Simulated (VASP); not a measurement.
Wanted: the native input for a VASP 6.6.1 run.

```yaml
Task: single point
Functional: optB86b-vdW
Potentials_or_basis: VASP PAW PBE potentials, release 64 (C, O, H)
Cutoff: 400 eV
k_mesh: 1 × 1 × 1
Occupations: gaussian, width 0.01 eV
Spin: no spin polarisation
Further_INCAR_settings: ALGO = Normal; EDIFF = 1e-06; NBANDS = 23; ISYM = 0
```

The structure of C3OH6 lies in POSCAR:

```
H6C3O                                   
1.0
   14.7357819089      0.0000000000      0.0000000000
    0.0000000000     15.2357819089      0.0000000000
    0.0000000000      0.0000000000     15.7357819089
  C               O               H             
     3     1     6
Selective dynamics
Direct
     0.4932542829999988    0.4430135703999980    0.5451024154000024   F   F   F
     0.5252811783767233    0.4985238678584956    0.4696751405351109   T   T   T
     0.4850533606665612    0.5894220648381328    0.4702754903145103   T   T   T
     0.5262590614278678    0.6565918025601067    0.4532528421004972   T   T   T
     0.5197136958062734    0.3757640570987338    0.5410031287147937   T   T   T
     0.4186910626779892    0.4391108273289845    0.5466580382994126   T   T   T
     0.5159849120055587    0.4714283265174108    0.6057106980980117   T   T   T
     0.5995556512374510    0.5044974343340612    0.4662691730088051   T   T   T
     0.5026318578732494    0.4675719784195256    0.4097133657935995   T   T   T
     0.4112689210347137    0.5924187738328359    0.4881985787743499   T   T   T
```

The input as run:

INCAR

```
AGGAC = 0.0
ALGO = Normal
EDIFF = 1E-6
ENCUT = 400
GGA = MK
ISIF = 2
ISMEAR = 0
ISYM = 0
LASPH = T
LCHARG = F
LREAL = F
LUSE_VDW = T
LWAVE = F
NBANDS = 23
NELM = 60
PARAM1 = 0.1234
PARAM2 = 1.0
PREC = Accurate
SIGMA = 0.01
```

KPOINTS

```
k-points
0
Gamma
  1 1 1
```

Potentials or basis: VASP PAW PBE potentials, release 64 (C, O, H).

Run with:

```bash
$ cat potpaw_PBE.64/C/POTCAR potpaw_PBE.64/O/POTCAR potpaw_PBE.64/H/POTCAR > POTCAR
$ mpirun -np 4 vasp_gam > vasp.out
```

It gave:

The largest force is 0.086 eV/Å and the gap between the frontier levels is 3.76 eV.

Caveat: the standard files for N, O and F lose accuracy on very short bonds; the PAW data sets were made with another functional, which shifts forces and pressure a little.

Wall time 9.8 min on 4 MPI ranks on Intel(R) Xeon(R) 6975P-C (Granite Rapids), on a shared host, peak memory 1.8 GiB a rank.
